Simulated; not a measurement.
**Polymorphs of Zn₃CuS₄**

All numbers below come from DFT PBE, scalar-relativistic, plane waves, PAW. All cells share a 420 eV cutoff and Γ-centred k meshes spaced at most about 0.3 Å⁻¹ (about 0.25 or finer for metals, 2π included). No spin polarisation.

The zero of energy is the elements' standard structures at the same level; no fitted shifts are applied.

Temperature and zero-point effects are left out. Larger cells and other orderings weren't all tried, so the list isn't exhaustive. In P-43m at 19.6 Å³/atom, P-43m at 20.7 Å³/atom, Pm-3m an odd number of electrons in the primitive cell allows no gap without spin; a larger cell or a magnetic state could open one. A magnetic state wasn't ruled out in cells without spin, among them P-43m at 19.6 Å³/atom, P-43m at 20.7 Å³/atom, Pm-3m. No Hubbard U is applied to the 3d shell of Cu. The reference form of S is held partly by dispersion forces, which this level lacks.

Invented guesses were relaxed alike, and ends that match in structure were merged. ΔE counts from the first row. Coordination counts S atoms around Cu and Zn (those within 1.25 times the shortest such distance or 1.15 times the sum of covalent radii, 1.27 where that leaves under three). The ends were matched against large subsets of the Crystallography Open Database and the Materials Project, so a missing match doesn't prove that a structure is unreported.

```json
{"#": "1", "reached from": "AlGa3N4 type (P-43m)", "type and space group": "P-43m (No. 215)", "atoms": "8", "Å³/atom": "19.6", "coordination": "Zn 4, Cu 4", "ΔE (meV/atom)": "0", "gap on mesh (eV)": "0.00", "in databases": "no match"}
{"#": "2", "reached from": "Li3NbS4 type (P-43m)", "type and space group": "P-43m (No. 215)", "atoms": "8", "Å³/atom": "20.7", "coordination": "Zn 4, Cu 4", "ΔE (meV/atom)": "148", "gap on mesh (eV)": "0.00", "in databases": "no match"}
{"#": "3", "reached from": "Mg3MnO4 type (Pm-3m)", "type and space group": "Pm-3m (No. 221)", "atoms": "8", "Å³/atom": "16.1", "coordination": "Zn 6, Cu 6", "ΔE (meV/atom)": "229", "gap on mesh (eV)": "0.00", "in databases": "no match"}
```

The lowest: Space group P-43m (No. 215), cubic, a = 5.388 Å. Zn has 4 S at 2.35 Å; Cu is surrounded by 4 S at 2.30 Å; around S lie 1 Cu at 2.30 Å and 3 Zn at 2.35 Å. Its energy over the elements is −0.62 eV/atom. A negative formation energy is needed for stability but isn't enough: competing phases decide. An observed structure of this formula, if there is one, may be missing.

```cif
data_structure
_symmetry_space_group_name_H-M 'P 1'
_symmetry_Int_Tables_number 1
_cell_length_a 5.3879
_cell_length_b 5.3879
_cell_length_c 5.3879
_cell_angle_alpha 90.000
_cell_angle_beta 90.000
_cell_angle_gamma 90.000
_cell_volume 156.41
loop_
_atom_site_label
_atom_site_type_symbol
_atom_site_fract_x
_atom_site_fract_y
_atom_site_fract_z
_atom_site_occupancy
Zn1 Zn 0.50000 0.50000 0.00000 1
Zn2 Zn 0.50000 0.00000 0.50000 1
Zn3 Zn 0.00000 0.50000 0.50000 1
Cu1 Cu 0.00000 0.00000 0.00000 1
S1 S 0.75400 0.75400 0.24600 1
S2 S 0.75400 0.24600 0.75400 1
S3 S 0.24600 0.75400 0.75400 1
S4 S 0.24600 0.24600 0.24600 1
```

The second: Space group P-43m (No. 215), cubic, a = 5.489 Å. Zn is surrounded by 4 S at 2.38 Å and 2 Cu at 2.74 Å; Cu is surrounded by 4 S at 2.37 Å and 6 Zn at 2.74 Å; S is surrounded by 1 Cu at 2.37 Å and 3 Zn at 2.38 Å. Counting S atoms around Cu and Zn, the first and the second both have Zn 4, Cu 4. Cells relaxed within their symmetry can be saddle points. Some candidate types were left out of the draw beforehand, so a known form may be missing.
